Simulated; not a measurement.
Input

```yaml
crystal:
  lattice:
    - [2.4631424817, 0.0, 0.0]
    - [-1.2315712408, 2.1331439623, 0.0]
    - [0.0, 0.0, 3.9712443388]
  atoms:
    - { symbol: Co, position: [0.3333333333, 0.6666666667, 0.25], spin: 1.677 }
    - { symbol: Co, position: [0.6666666667, 0.3333333333, 0.75], spin: 1.677 }
hamiltonian:
  xc: blyp
  pseudopotentials:
    kind: paw
    paw:
      Co: "pseudopotentials/Co.paw"
basis:
  ecutwfc: 420
  fft_grid_basis: typed
kpoints:
  mp_grid: { grid: [23, 23, 13], shift: [0, 0, 0] }
magnetization:
  spin_polarized: true
scf:
  occupations: { method: fermi_dirac, width: 0.05 }
output:
  stress: true
```

and its output:

```
Engine: dft, aarch64-unknown-linux-gnu
Pseudopotentials: kind: paw
Pseudopotential: Co, paw, valence charge 17, recommended cutoff 420 eV (normal) 
Functional definition: BLYP
  parameter beta = 0.0042
  parameter a = 0.04918
  parameter b = 0.132
  parameter c = 0.2533
  parameter d = 0.349
  exchange = b88_x(beta = beta)
  correlation = lyp_c(a = a, b = b, c = c, d = d)
Crystal: 2 atoms, lattice volume = 20.866 Å³
Basis set: ecut = 420 eV, 391 PW (Γ), exchange–correlation on 36×36×54 points (8 copies of the dense FFT grid, shifted against one another)
Bands: 23, of which v1, the nominal top of the filled ones, is band 17 counted from 1 (16 counted from 0)
Symmetry: 24 space group operations
Space group: P63/mmc (ITA 194), of the structure as read, at distance tolerance 2.8e-5 Å
Magnetic group: BNS 194.263 (UNI 1493), of the structure as read, at distance tolerance 2.8e-5 Å
k-points: 392 of 6877
Non-local potential: Co, projectors of the file, l = 0: 3, l = 1: 2, l = 2: 3, l = 3: 1
PAW form: soft (Blöchl's): semilocal exchange-correlation on the pseudo side does not see the compensation charge
PAW frozen core: Co, regenerated for the run's functional, and the local potential with it (the file was generated under x = pbe(κ = 0.804, μ = 0.2195149727645171), c = pbe(β = 0.06672455060314922))
PAW one-centre angular grid: Co, 590 points (default); XC on 64 Gauss nodes
Initial density: superposition of atomic densities (chi_scale 0.1, normalization cell)
Starting moments: Σ|m| = 3.354 μB on 2 of 2 sites
Initial wavefunctions: pseudopotential atomic-orbital guess
Functional: x = b88, c = lyp
SCF iter   1: F=—  HF=-10267.044608 eV  |F-HF|=—  |Δ(HF+E_count)|=         —  Δρ=9.84e-2 (↑2.18e-2 ↓9.84e-2)  dr2=1.69e0  dr2_m=2.88e-1  M=3.243 μB ∫|m|=3.381 μB  β_m=0.30  ethr=3.10e-3  ⟨swp⟩=5.5  Hψ=68461  notcnv=0
Mixer restart at iter 1: flushing history
SCF iter   2: F=—  HF=-10266.705128 eV  |F-HF|=—  |Δ(HF+E_count)|=   3.39e-1  Δρ=4.39e-2 (↑2.68e-2 ↓4.39e-2)  dr2=7.44e-2  dr2_m=2.30e-1  M=3.277 μB ∫|m|=3.453 μB  β_m=0.38  ethr=3.10e-3  ⟨swp⟩=2.5  Hψ=32496  notcnv=0  defer=426
SCF iter   3: F=—  HF=-10267.599503 eV  |F-HF|=—  |Δ(HF+E_count)|=   8.94e-1  Δρ=2.25e-2 (↑2.25e-2 ↓1.19e-2)  dr2=1.22e-2  dr2_m=5.47e-2  M=3.219 μB ∫|m|=3.435 μB  β_m=0.56  ethr=2.19e-4  ⟨swp⟩=2.0  Hψ=28611  notcnv=0  defer=426
SCF iter   4: F=—  HF=-10268.258893 eV  |F-HF|=—  |Δ(HF+E_count)|=   6.59e-1  Δρ=1.72e-2 (↑1.72e-2 ↓8.60e-3)  dr2=7.93e-2  dr2_m=4.15e-3  M=3.153 μB ∫|m|=3.406 μB  β_m=0.78  ethr=3.59e-5  ⟨swp⟩=2.1  Hψ=35691  notcnv=0  defer=426
SCF iter   5: F=—  HF=-10268.425327 eV  |F-HF|=—  |Δ(HF+E_count)|=   1.66e-1  Δρ=3.22e-3 (↑1.56e-3 ↓3.22e-3)  dr2=2.31e-4  dr2_m=1.05e-3  M=3.116 μB ∫|m|=3.384 μB  β_m=0.87  ethr=3.59e-5  ⟨swp⟩=2.3  Hψ=37563  notcnv=0  defer=359
SCF iter   6: F=—  HF=-10268.427550 eV  |F-HF|=—  |Δ(HF+E_count)|=   2.22e-3  Δρ=1.07e-3 (↑1.07e-3 ↓9.28e-4)  dr2=4.60e-4  dr2_m=1.11e-6  M=3.111 μB ∫|m|=3.385 μB  β_m=0.82  ethr=6.78e-7  ⟨swp⟩=2.1  Hψ=33355  notcnv=0  defer=288
SCF iter   7: F=—  HF=-10268.427459 eV  |F-HF|=—  |Δ(HF+E_count)|=   9.07e-5  Δρ=1.83e-4 (↑6.65e-5 ↓1.83e-4)  dr2=8.00e-6  dr2_m=1.07e-6  M=3.112 μB ∫|m|=3.385 μB  β_m=0.91  ethr=6.78e-7  ⟨swp⟩=2.1  Hψ=25935  notcnv=0  defer=288
SCF iter   8: F=—  HF=-10268.427469 eV  |F-HF|=—  |Δ(HF+E_count)|=   9.51e-6  Δρ=3.98e-5 (↑2.76e-5 ↓3.98e-5)  dr2=4.35e-7  dr2_m=1.24e-8  M=3.112 μB ∫|m|=3.385 μB  β_m=0.84  ethr=2.35e-8  ⟨swp⟩=2.0  Hψ=24704  notcnv=0  defer=288
SCF iter   9: F=—  HF=-10268.427469 eV  |F-HF|=—  |Δ(HF+E_count)|=   7.57e-8  Δρ=6.37e-6 (↑6.37e-6 ↓4.17e-6)  dr2=9.00e-9  dr2_m=3.12e-10  M=3.112 μB ∫|m|=3.385 μB  β_m=0.92  ethr=1.28e-9  ⟨swp⟩=2.1  Hψ=23992  notcnv=0  defer=288
SCF iter  10: F=-10268.427469 eV  HF=-10268.427469 eV  |F-HF|=1.22e-10  |Δ(HF+E_count)|=   1.03e-8  Δρ=6.17e-7 (↑4.68e-7 ↓6.17e-7)  dr2=1.69e-10  dr2_m=4.18e-12  M=3.112 μB ∫|m|=3.385 μB  ethr=2.65e-11  ⟨swp⟩=1.2  Hψ=52833  notcnv=0
SCF 1 converged in 10 iterations: F = -10268.427469 eV  dr2 = 1.69e-10
SCF converged after 10 iterations
Magnetization: 3.1117 μB (18.5559 up, 15.4441 down)
Absolute magnetization: 3.3859 μB (∫|ρ↑−ρ↓|, with the PAW one-centre terms)
Spin contamination: 0.0455 ħ² per cell (⟨S²⟩ above its minimum at these occupations)
Per-site moments (μB) at R_I (Å): [(1.6192710820663774, 1.00746758799423), (1.6192710820663778, 1.00746758799423)]
Free energy (F): -10268.427469 eV
Harris-Foulkes:  -10268.427469 eV  (|F-HF|=1.22e-10)
Internal energy: -10268.413933 eV  (E = F + TS)
E sigma→0 (E₀):  -10268.420701 eV
Entropy (-TS):   -0.013536 eV (-6.768 meV/atom)
Fermi energy:    20.013983 eV
--- Per-component energies (eV) ---
  E_band       = -441.009201
  E_kinetic    = 911.452578
  E_local      = -5562.880992  (includes V_loc(G=0)·N_el)
  E_nonlocal   = 908.407915
  E_hartree    = 2344.622830
  E_xc         = -315.771848
  E_vxc        = -406.227732  (∫ρ·V_xc dr)
  E_paw        = -3053.900709  (= ΣΔE_a)
  E_vpaw       = -981.005609  (= ΣTr[D̂ρ^β])
  E_aug_tail   = 0.000138  (compensation charges beyond the density's cutoff)
  E_ewald      = -5500.358027
  E_core_change = 0.014181  (= ΣΔE_core)
  E_smearing   = -0.013536  (= −TS)
  E_closure    = 0.000000  (closes the sum)
  Σ components = -10268.427469   (vs F -10268.427469, Δ=0.00e0)
--- Stress (GPa, compression-positive) ---
       19.058225       0.000000       0.000000
        0.000000      19.058225       0.000000
        0.000000       0.000000      19.672609
  P = ⅓ Tr σ = 19.2630 GPa (192.630 kbar)
```

Time and hardware: the BLYP equation of state behind this (2 atoms in its input) took 12 s of wall time on 4 threads (processor not recorded). The program was a development build.
